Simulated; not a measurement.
# CrB (Fm-3m): a series of runs

The runs below take CrB through relaxation of cell and atoms, with r2SCAN, r2SCAN+D3(BJ), r2SCAN+D3(BJ)-ATM, r2SCAN+D4, r2SCAN+rVV10.

Everything below comes from runs of the program. Logs are shortened: lines on timing, memory, paths and dates and some standing lists are left out, and cuts for length are marked.

### 1 The structure

The structure is cubic, space group Fm-3m (No. 225). The conventional cell has a = 4.159 Å, b = 4.159 Å, c = 4.159 Å, α = 90.00°, β = 90.00°, γ = 90.00°. Cr (site symmetry m-3m) is surrounded by 6 B at 2.08 Å. B (site symmetry m-3m) is surrounded by 6 Cr at 2.08 Å.

The cell was built by a generator and needn't be a form met in nature.

### 2 Relaxation of cell and atoms, r2SCAN, collinear spin, ferromagnetic start

Input file input.yaml:

```yaml
crystal:
  lattice:
    - [0.0, 2.07968, 2.07968]
    - [2.07968, 0.0, 2.07968]
    - [2.07968, 2.07968, 0.0]
  atoms:
    - { symbol: Cr, position: [0.5, 0.5, 0.5], spin: 3.0 }
    - { symbol: B, position: [0.0, 0.0, 0.0] }
hamiltonian:
  xc: r2scan
  pseudopotentials: { kind: paw }
magnetization:
  spin_polarized: true
kpoints:
  mp_grid: { grid: [11, 11, 11] }
scf:
  occupations: { method: fermi_dirac, width: 0.05 }
output:
  forces: true
  stress: true
  eigenvalues: true
relax:
  f_tol: 0.01
  max_steps: 40
  cell: { stress_tol: 0.05 }
```

Potentials or basis: built-in PAW.

The run is started by

```bash
$ dft run input.yaml --threads 2 --pin off --max-ram 5632MiB --backend cpu --events-out ev --progress --plain --runs-dir out
```

The log of the run:

```text
Warning: RAYON_NUM_THREADS=2 ignored (pool sized by the plan → 2); use --threads N
Engine: dft, aarch64-unknown-linux-gnu
Pseudopotentials: kind: paw
Pseudopotential: Cr, paw, valence charge 14, recommended cutoff 500 eV (meta_gga), Cr.paw
Pseudopotential: B, paw, valence charge 3, recommended cutoff 500 eV (meta_gga), B.paw
Functional definition: r2SCAN
  parameter k0 = 0.174
  parameter k1 = 0.065
  parameter a1 = 4.9479
  exchange = r2scan_x(k0 = k0, k1 = k1, a1 = a1)
  correlation = r2scan_c
Crystal: 2 atoms, lattice volume = 17.990 Å³
Basis set: ecut = 500 eV, 459 PW (Γ), exchange–correlation on 96×96×96 points (64 copies of the dense FFT grid, shifted against one another)
Bands: 14, of which v1, the nominal top of the filled ones, is band 9 counted from 1 (8 counted from 0)
Symmetry: 48 space group operations
Space group: Fm-3m (ITA 225), of the structure as read, at distance tolerance 2.6e-5 Å
Magnetic group: BNS 225.116 (UNI 1618), of the structure as read, at distance tolerance 2.6e-5 Å
k-points: 56 of 1331
Non-local potential: Cr, projectors of the file, l = 0: 3, l = 1: 2, l = 2: 3, l = 3: 1
Non-local potential: B, projectors of the file, l = 0: 2, l = 1: 2, l = 2: 1
PAW form: soft (Blöchl's): semilocal exchange-correlation on the pseudo side does not see the compensation charge
PAW frozen core: Cr, regenerated for the run's functional (the file was generated under x = pbe(κ = 0.804, μ = 0.2195149727645171), c = pbe(β = 0.06672455060314922))
PAW frozen core: B, regenerated for the run's functional (the file was generated under x = pbe(κ = 0.804, μ = 0.2195149727645171), c = pbe(β = 0.06672455060314922))
PAW one-centre angular grid: Cr, 590 points (default); XC on 160 Gauss nodes
PAW one-centre angular grid: B, 302 points (default); XC on 160 Gauss nodes
Initial density: superposition of atomic densities (chi_scale 0.1, normalization cell)
Starting moments: Σ|m| = 3 μB on 1 of 2 sites
Initial wavefunctions: pseudopotential atomic-orbital guess
Functional: x = r2scan, c = r2scan; τ floored in thin density (d = 2e-4 eV/Å³)
SCF iter   1: F=—  HF=-3541.730196 eV  |F-HF|=—  |Δ(HF+E_count)|=         —  Δρ=2.13e-1 (↑2.13e-1 ↓9.58e-2)  dr2=1.47e1  dr2_τ=1.81e-1  dr2_m=1.36e0  M=1.208 μB ∫|m|=1.679 μB  β_m=0.50  ethr=3.10e-3  ⟨swp⟩=4.0  Hψ=6968  notcnv=0
Mixer restart at iter 1: flushing history
preconditioner: auto → none  [metal: Δε(μ)=0.085 eV  Ē_g=11.253 eV  σ=0.050 eV  W_gap=0.39  n_scr=8 (ndim 8)  ℏωp=26.3 eV  f_vac=0.000  D(μ)=1.21/eV (n_scr^D=14)  sad-step TF]
SCF iter   2: F=—  HF=-3539.397309 eV  |F-HF|=—  |Δ(HF+E_count)|=    2.33e0  Δρ=9.17e-2 (↑9.17e-2 ↓5.96e-2)  dr2=4.03e0  dr2_τ=1.43e-2  dr2_m=2.10e-1  M=1.212 μB ∫|m|=1.788 μB  β_m=1.00  ethr=3.10e-3  ⟨swp⟩=2.9  Hψ=4078  notcnv=0  defer=56  κ⁻¹=1.0e0(r=1)
SCF iter   3: F=—  HF=-3538.613496 eV  |F-HF|=—  |Δ(HF+E_count)|=   7.84e-1  Δρ=2.60e-2 (↑2.27e-2 ↓2.60e-2)  dr2=1.32e-1  dr2_τ=1.01e-2  dr2_m=2.35e-3  M=1.176 μB ∫|m|=1.830 μB  β_m=1.00  ethr=3.10e-3  ⟨swp⟩=2.8  Hψ=3677  notcnv=0  defer=56  κ⁻¹=2.4e-2(r=2)
SCF iter   4: F=—  HF=-3539.625422 eV  |F-HF|=—  |Δ(HF+E_count)|=         —  Δρ=1.19e-1 (↑1.19e-1 ↓9.65e-2)  dr2=1.98e-1  dr2_τ=6.14e-2  dr2_m=1.88e0  M=0.107 μB ∫|m|=0.359 μB  β_m=1.00  ethr=7.75e-4  ⟨swp⟩=2.7  Hψ=3644  notcnv=0  defer=55
Mixer restart at iter 4: flushing history
SCF iter   5: F=—  HF=-3539.250990 eV  |F-HF|=—  |Δ(HF+E_count)|=   3.74e-1  Δρ=6.79e-2 (↑6.79e-2 ↓2.98e-2)  dr2=1.55e0  dr2_τ=1.42e-2  dr2_m=8.34e-2  M=0.424 μB ∫|m|=0.582 μB  β_m=0.30  ethr=2.94e-4  ⟨swp⟩=3.2  Hψ=3699  notcnv=0  defer=55
SCF iter   6: F=—  HF=-3539.105679 eV  |F-HF|=—  |Δ(HF+E_count)|=   1.45e-1  Δρ=1.04e-2 (↑1.04e-2 ↓9.17e-3)  dr2=9.03e-3  dr2_τ=1.63e-3  dr2_m=1.38e-2  M=0.365 μB ∫|m|=0.499 μB  β_m=0.41  ethr=2.94e-4  ⟨swp⟩=3.2  Hψ=4507  notcnv=0  defer=5  κ⁻¹=1.0e0(r=1)
SCF iter   7: F=—  HF=-3539.115826 eV  |F-HF|=—  |Δ(HF+E_count)|=   1.01e-2  Δρ=9.96e-3 (↑9.96e-3 ↓7.66e-3)  dr2=5.57e-3  dr2_τ=2.87e-4  dr2_m=1.19e-2  M=0.405 μB ∫|m|=0.539 μB  β_m=1.00  ethr=5.31e-5  ⟨swp⟩=2.3  Hψ=2671  notcnv=0  defer=4  κ⁻¹=1.2e-3(r=2)
SCF iter   8: F=—  HF=-3539.122879 eV  |F-HF|=—  |Δ(HF+E_count)|=   7.05e-3  Δρ=3.28e-3 (↑3.28e-3 ↓2.41e-3)  dr2=5.16e-4  dr2_τ=5.09e-5  dr2_m=1.24e-3  M=0.467 μB ∫|m|=0.606 μB  β_m=1.00  ethr=3.27e-5  ⟨swp⟩=2.2  Hψ=2852  notcnv=0  defer=4  κ⁻¹=1.4e-3(r=3)
SCF iter   9: F=—  HF=-3539.123657 eV  |F-HF|=—  |Δ(HF+E_count)|=   7.78e-4  Δρ=1.83e-3 (↑1.83e-3 ↓1.12e-3)  dr2=1.63e-4  dr2_τ=1.08e-5  dr2_m=3.43e-4  M=0.500 μB ∫|m|=0.653 μB  β_m=1.00  ethr=3.04e-6  ⟨swp⟩=2.5  Hψ=2611  notcnv=0  defer=4  κ⁻¹=2.1e-5(r=4)
SCF iter  10: F=—  HF=-3539.124276 eV  |F-HF|=—  |Δ(HF+E_count)|=   6.19e-4  Δρ=1.10e-3 (↑1.10e-3 ↓9.77e-4)  dr2=2.60e-5  dr2_τ=4.79e-6  dr2_m=1.71e-4  M=0.531 μB ∫|m|=0.700 μB  β_m=1.00  ethr=9.60e-7  ⟨swp⟩=2.0  Hψ=2605  notcnv=0  defer=4  κ⁻¹=2.7e-6(r=5)
SCF iter  11: F=—  HF=-3539.124541 eV  |F-HF|=—  |Δ(HF+E_count)|=   2.65e-4  Δρ=5.91e-4 (↑5.91e-4 ↓5.24e-4)  dr2=8.20e-6  dr2_τ=1.61e-6  dr2_m=4.82e-5  M=0.567 μB ∫|m|=0.750 μB  β_m=1.00  ethr=1.53e-7  ⟨swp⟩=2.4  Hψ=2706  notcnv=0  defer=4  κ⁻¹=1.2e-6(r=6)
SCF iter  12: F=—  HF=-3539.124672 eV  |F-HF|=—  |Δ(HF+E_count)|=   1.31e-4  Δρ=2.41e-4 (↑1.40e-4 ↓2.41e-4)  dr2=6.81e-6  dr2_τ=1.64e-7  dr2_m=4.94e-6  M=0.591 μB ∫|m|=0.781 μB  β_m=1.00  ethr=4.83e-8  ⟨swp⟩=2.6  Hψ=2807  notcnv=0  defer=4  κ⁻¹=7.0e-7(r=7)
[... 91 lines left out ...]
SCF iter  10: F=-3539.125605 eV  HF=-3539.125605 eV  |F-HF|=1.20e-9  |Δ(HF+E_count)|=   2.24e-9  Δρ=3.52e-6 (↑3.52e-6 ↓6.52e-7)  dr2=2.47e-9  dr2_τ=3.43e-11  dr2_m=5.01e-10  M=0.486 μB ∫|m|=0.636 μB  ethr=1.00e-12  ⟨swp⟩=3.0  Hψ=3946  notcnv=0
SCF 5 converged in 10 iterations: F = -3539.125605 eV  dr2 = 2.47e-9
relax step   5: F+E_penalty+E_count = -3539.12560465 eV  Δ(F+E_penalty+E_count) = -3.549e-6 eV  max|allowed force component| = 2.140e-29 eV/Å  Δτ_max = 0.0000 Å  P = +0.005 GPa  Ω = 17.834 Å³  energy of the carried Pulay correction = +8.611e-5 eV  (10 SCF iters, dr2 threshold 8.41e-9 eV, accepted)
Initial wavefunctions: pseudopotential atomic-orbital guess (no wavefunctions were taken with the density)
iter 1 solved again at ethr=3.04e-9 eV; its pass at ethr=3.10e-3 eV (dr2=5.17e-7 eV) is discarded
SCF iter   1: F=—  HF=-3539.125519 eV  |F-HF|=—  |Δ(HF+E_count)|=         —  Δρ=2.56e-5 (↑2.56e-5 ↓1.78e-5)  dr2=2.58e-7  dr2_τ=3.02e-9  dr2_m=3.52e-9  M=0.486 μB ∫|m|=0.635 μB  β_m=1.00  ethr=3.04e-9  ⟨swp⟩=3.7  Hψ=12253  notcnv=0
preconditioner: auto → none  [metal: Δε(μ)=0.030 eV  Ē_g=9.831 eV  σ=0.050 eV  W_gap=0.15  n_scr=0 (ndim 8)  ℏωp=26.4 eV  f_vac=0.000  D(μ)=1.57/eV (n_scr^D=14)]
SCF iter   2: F=—  HF=-3539.125519 eV  |F-HF|=—  |Δ(HF+E_count)|=   1.08e-7  Δρ=6.36e-6 (↑5.83e-6 ↓6.36e-6)  dr2=5.67e-9  dr2_τ=1.97e-9  dr2_m=1.12e-10  M=0.486 μB ∫|m|=0.635 μB  β_m=1.00  ethr=1.52e-9  ⟨swp⟩=2.3  Hψ=2006  notcnv=0  κ⁻¹=1.0e0(r=1)
SCF iter   3: F=—  HF=-3539.125519 eV  |F-HF|=—  |Δ(HF+E_count)|=   1.91e-8  Δρ=3.62e-6 (↑3.60e-6 ↓3.62e-6)  dr2=7.40e-10  dr2_τ=7.59e-10  dr2_m=1.63e-12  M=0.486 μB ∫|m|=0.635 μB  β_m=1.00  ethr=3.34e-11  ⟨swp⟩=2.4  Hψ=2348  notcnv=0  κ⁻¹=6.9e-3(r=2)
SCF iter   4: F=—  HF=-3539.125519 eV  |F-HF|=—  |Δ(HF+E_count)|=   2.64e-8  Δρ=2.42e-6 (↑2.38e-6 ↓2.42e-6)  dr2=1.16e-9  dr2_τ=2.72e-10  dr2_m=1.50e-12  M=0.486 μB ∫|m|=0.635 μB  β_m=1.00  ethr=4.35e-12  ⟨swp⟩=2.0  Hψ=2595  notcnv=0  κ⁻¹=5.8e-4(r=3)
SCF iter   5: F=—  HF=-3539.125519 eV  |F-HF|=—  |Δ(HF+E_count)|=   2.79e-8  Δρ=1.50e-6 (↑1.50e-6 ↓1.48e-6)  dr2=1.06e-9  dr2_τ=5.68e-11  dr2_m=6.09e-13  M=0.486 μB ∫|m|=0.635 μB  β_m=1.00  ethr=4.35e-12  ⟨swp⟩=2.0  Hψ=2598  notcnv=0  κ⁻¹=8.8e-5(r=4)
SCF iter   6: F=—  HF=-3539.125519 eV  |F-HF|=—  |Δ(HF+E_count)|=   2.55e-8  Δρ=4.89e-7 (↑4.89e-7 ↓4.35e-7)  dr2=1.38e-10  dr2_τ=2.12e-12  dr2_m=6.70e-13  M=0.486 μB ∫|m|=0.635 μB  β_m=1.00  ethr=4.35e-12  ⟨swp⟩=2.3  Hψ=2651  notcnv=0  κ⁻¹=1.2e-5(r=5)
SCF iter   7: F=—  HF=-3539.125519 eV  |F-HF|=—  |Δ(HF+E_count)|=   2.83e-9  Δρ=3.24e-7 (↑3.24e-7 ↓3.10e-7)  dr2=7.33e-11  dr2_τ=5.76e-13  dr2_m=3.62e-14  M=0.486 μB ∫|m|=0.635 μB  β_m=1.00  ethr=1.00e-12  ⟨swp⟩=2.0  Hψ=2579  notcnv=0  κ⁻¹=6.9e-6(r=6)
SCF iter   8: F=—  HF=-3539.125519 eV  |F-HF|=—  |Δ(HF+E_count)|=   1.52e-9  Δρ=1.44e-7 (↑1.44e-7 ↓6.08e-8)  dr2=2.37e-12  dr2_τ=8.98e-14  dr2_m=1.15e-12  M=0.486 μB ∫|m|=0.635 μB  β_m=1.00  ethr=1.00e-12  ⟨swp⟩=2.0  Hψ=2595  notcnv=0  κ⁻¹=7.7e-7(r=7)
SCF iter   9: F=-3539.125519 eV  HF=-3539.125519 eV  |F-HF|=7.28e-12  |Δ(HF+E_count)|=  2.18e-11  Δρ=1.20e-7 (↑1.20e-7 ↓1.03e-7)  dr2=9.37e-12  dr2_τ=6.73e-14  dr2_m=2.15e-14  M=0.486 μB ∫|m|=0.635 μB  ethr=1.00e-12  ⟨swp⟩=3.2  Hψ=5362  notcnv=0
SCF 6 converged in 9 iterations: F = -3539.125519 eV  dr2 = 9.37e-12
relax step   6: F+E_penalty+E_count = -3539.12551878 eV  Δ(F+E_penalty+E_count) = +8.587e-5 eV  max|allowed force component| = 1.948e-29 eV/Å  Δτ_max = 0.0000 Å  P = +0.002 GPa  Ω = 17.834 Å³  stress off target by 2.28e-3 GPa  SCF on the basis re-selected at this cell (its energy is not comparable with the rows above)  (9 SCF iters)
basis re-selected at this cell: Δ(F+E_penalty+E_count) = +8.587e-5 eV, ΔP = -0.003 GPa vs the last step (what re-selecting the basis moved, of the pressure what is left beyond the Pulay correction that the steps carried, after the strain that the cell walked since its last selection, with what the two solves' SCF thresholds leave and, on support functions, any second-order correction that the steps lacked; it is no measure of the basis error at this ecutwfc). This SCF's stress stands 2.28e-3 GPa from its target on what of the cell is left free (relax.cell.stress_tol is 5.00e-2 GPa) and its largest allowed force component is 1.95e-29 eV/Å (relax.f_tol is 1.00e-2 eV/Å): within both
SCF converged after 9 iterations
Stability not checked: this state was not tested for a lower state beside it, because the mixer in use, unlike msr1, does not test its closes by its own steps (another_mixer; see scf.mixing.algorithm and scf.lower_state_search)
Magnetization: 0.4859 μB (8.7430 up, 8.2570 down)
Absolute magnetization: 0.6355 μB (∫|ρ↑−ρ↓|, with the PAW one-centre terms)
Spin contamination: 0.0092 ħ² per cell (⟨S²⟩ above its minimum at these occupations)
Per-site moments (μB) at R_I (Å): [(0.4999665559715191, 0.8553883793447152), (-0.06056816869599084, 0.8553883793447152)]
Free energy (F): -3539.125519 eV
Harris-Foulkes:  -3539.125519 eV  (|F-HF|=7.28e-12)
Internal energy: -3539.112715 eV  (E = F + TS)
E sigma→0 (E₀):  -3539.119117 eV
Entropy (-TS):   -0.012804 eV (-6.402 meV/atom)
Fermi energy:    16.788358 eV
--- Per-component energies (eV) ---
  E_band       = -174.122529
  E_kinetic    = 393.432767
  E_local      = -1380.085817  (includes V_loc(G=0)·N_el)
  E_nonlocal   = 91.095271
  E_hartree    = 599.969036
  E_xc         = -169.793291
  E_vxc        = -242.803704  (∫ρ·V_xc dr)
  E_paw        = -1282.859095  (= ΣΔE_a)
  E_vpaw       = -250.406191  (= ΣTr[D̂ρ^β])
  E_aug_tail   = 0.000216  (compensation charges beyond the density's cutoff)
  E_vtau       = 14.706996  (kinetic-family band-sum trace: ∫τ·v_τ [+ j·A + Jᵃ·Aᵃ] dr)
  E_ewald      = -1790.581033
  E_core_change = -0.290769  (= ΣΔE_core)
  E_smearing   = -0.012804  (= −TS)
  E_closure    = 0.000000  (closes the sum)
  Σ components = -3539.125519   (vs F -3539.125519, Δ=0.00e0)
--- Forces (eV/Å), atoms counted from 1 ---
  atom   1  Cr     0.00000000    -0.00000000     0.00000000
  atom   2  B     -0.00000000    -0.00000000    -0.00000000
  max |Σ_I F_I| component: 3.89e-29 eV/Å
--- Stress (GPa, compression-positive) ---
        0.002282      -0.000000      -0.000000
       -0.000000       0.002282      -0.000000
       -0.000000      -0.000000       0.002282
  P = ⅓ Tr σ = 0.0023 GPa (0.023 kbar)
--- Band table (eV; the first three rows and the last of 112) ---
  k-point 0 ↑: bands = ["-58.4668", "-28.4848", "-28.4848", "-28.4848", "4.1108", "15.1484", "15.1484", "15.1484", "15.8939", "15.8939", "21.3892", "21.3892", "21.3892", "32.2382"]
  k-point 1 ↑: bands = ["-58.4638", "-28.5068", "-28.4874", "-28.4874", "4.3352", "14.8906", "15.1427", "15.1427", "15.6696", "15.6696", "21.1667", "21.8625", "21.8625", "31.8246"]
  k-point 2 ↑: bands = ["-58.4560", "-28.5652", "-28.4941", "-28.4941", "4.9897", "14.1703", "14.6088", "14.6088", "15.7889", "15.7889", "20.6130", "22.9520", "22.9520", "30.8087"]
  k-point 55 ↓: bands = ["-57.6211", "-27.8838", "-27.8692", "-27.7890", "9.2173", "12.4181", "12.5149", "13.7478", "18.3036", "18.6215", "19.0830", "20.8670", "21.5789", "31.9289"]
--- Relaxed structure (5 steps of the walk, 5 accepted, 1 SCFs on fresh bases) ---
  F+E_penalty+E_count = -3539.12551878 eV   max|allowed force component| = 1.948e-29 eV/Å   (the final SCF, on the basis selected at the relaxed cell)
  cell:  # Å, volume = 17.8340 Å³
    - [9.510034241035877e-34, 2.073668798411431, 2.073668798411431]
    - [2.073668798411431, 3.4135011533356334e-34, 2.073668798411431]
    - [2.073668798411431, 2.073668798411431, 7.497760331217846e-34]
  atoms:
    - { symbol: Cr, position: [0.5, 0.5, 0.5] }
    - { symbol: B, position: [6.481286490385545e-37, -4.2203725982405204e-37, -1.838876632250785e-36] }
```

Wall time 23 s (2 threads of Arm Neoverse V1, shared host); peak memory 0.37 GiB.

Results:

```yaml
Free_energy: -3539.1255 eV
Relaxed_volume: 8.92 Å³/atom
Relaxed_cell: a = 2.933 Å, b = 2.933 Å, c = 2.933 Å, α = 60.00°, β = 60.00°, γ = 60.00°
Space_group_after_relaxing_to_0.05_Å: Fm-3m (No. 225)
Energy_gained_by_relaxing: 0.4 meV/atom
Ionic_steps: 6
Pressure_after_relaxing: 0.0 GPa
Band_gap_on_the_k_mesh: none (metal or under the smearing width)
Net_moment: 0.49 μB per cell
Absolute_moment: 0.64 μB per cell
Site_moments: Cr +0.50; B -0.06 μB
```

Step by step:
| step | energy change (eV) | largest force (eV/Å) | volume (Å³) |
| --- | --- | --- | --- |
| 1 | 0.0000 | 0.0000 | 17.99 |
| 2 | -0.0004 | 0.0000 | 17.94 |
| 3 | -0.0008 | 0.0000 | 17.80 |
| 4 | -0.0008 | 0.0000 | 17.84 |
| 5 | -0.0008 | 0.0000 | 17.83 |
| 6 | -0.0007 | 0.0000 | 17.83 |

Final structure:
```yaml
crystal:
  lattice:
    - [0.00000, 2.07367, 2.07367]
    - [2.07367, 0.00000, 2.07367]
    - [2.07367, 2.07367, 0.00000]
  atoms:
    - { symbol: Cr, position: [0.50000, 0.50000, 0.50000] }
    - { symbol: B, position: [0.00000, 0.00000, 0.00000] }
```

Caveat: the magnetic or orbital state may not be the lowest; the plane-wave basis is chosen anew once the cell has moved, so the energies of steps on either side of that aren't comparable; a cell with one magnetic atom can't hold antiferromagnetic order, which such compounds often take; the PAW data sets come from PBE, with cores solved anew for the run's functional, which leaves a small shift of forces and pressure.

### 3 Relaxation of cell and atoms, r2SCAN+D3(BJ), collinear spin, ferromagnetic start

input.yaml, as its differences from that of step 2:

```diff
@@ -11,2 +11,3 @@
   pseudopotentials: { kind: paw }
+  dispersion: d3bj
 magnetization:
```

Potentials or basis: built-in PAW.

The run is started by

```bash
$ dft run input.yaml --threads 2 --pin off --max-ram 5632MiB --backend cpu --events-out ev --progress --plain --runs-dir out
```

Wall time 24 s (2 threads of Arm Neoverse V1, shared host); peak memory 0.37 GiB.

Results (log left out):

* Free energy: -3539.4729 eV
* Relaxed volume: 8.81 Å³/atom
* Relaxed cell: a = 2.920 Å, b = 2.920 Å, c = 2.920 Å, α = 60.00°, β = 60.00°, γ = 60.00°
* Space group after relaxing (to 0.05 Å): Fm-3m (No. 225)
* Energy gained by relaxing: 3.0 meV/atom
* Ionic steps: 6
* Pressure after relaxing: 0.0 GPa
* Band gap on the k mesh: none (metal or under the smearing width)
* Net moment: 0.46 μB per cell
* Absolute moment: 0.59 μB per cell
* Site moments: Cr +0.47; B -0.05 μB

The path:
```
step  energy change (eV)  largest force (eV/Å)  volume (Å³)
   1              0.0000                0.0000        17.99
   2             -0.0043                0.0000        17.81
   3             -0.0056                0.0000        17.49
   4             -0.0062                0.0000        17.60
   5             -0.0062                0.0000        17.61
   6             -0.0060                0.0000        17.61
```

Final structure:
```
CELL_PARAMETERS angstrom
0.00000 2.06508 2.06508
2.06508 0.00000 2.06508
2.06508 2.06508 0.00000
ATOMIC_POSITIONS crystal
Cr 0.50000 0.50000 0.50000
B 0.00000 0.00000 0.00000
```

Levels at points of the mesh, in eV from the Fermi level:
Spin up:
| k point | band 6 | band 7 | band 8 | band 9 | band 10 | band 11 | band 12 | band 13 |
| --- | --- | --- | --- | --- | --- | --- | --- | --- |
| (0.00, 0.00, 0.00) | -1.66 | -1.66 | -1.66 | -0.91 | -0.91 | 4.61 | 4.61 | 4.61 |
Spin down:
| k point | band 6 | band 7 | band 8 | band 9 | band 10 | band 11 |
| --- | --- | --- | --- | --- | --- | --- |
| (0.00, 0.00, 0.00) | -0.93 | -0.93 | -0.93 | -0.46 | -0.46 | 4.44 |

Caveat: the magnetic or orbital state may not be the lowest; the plane-wave basis is chosen anew once the cell has moved, so the energies of steps on either side of that aren't comparable; a cell with one magnetic atom can't hold antiferromagnetic order, which such compounds often take; pairwise dispersion overbinds metals, which lowers pressure and volume; the PAW data sets come from PBE, with cores solved anew for the run's functional, which leaves a small shift of forces and pressure; the dispersion damping was fitted for another functional or another form of the correction.

(Part 1 of 2 ends here.)
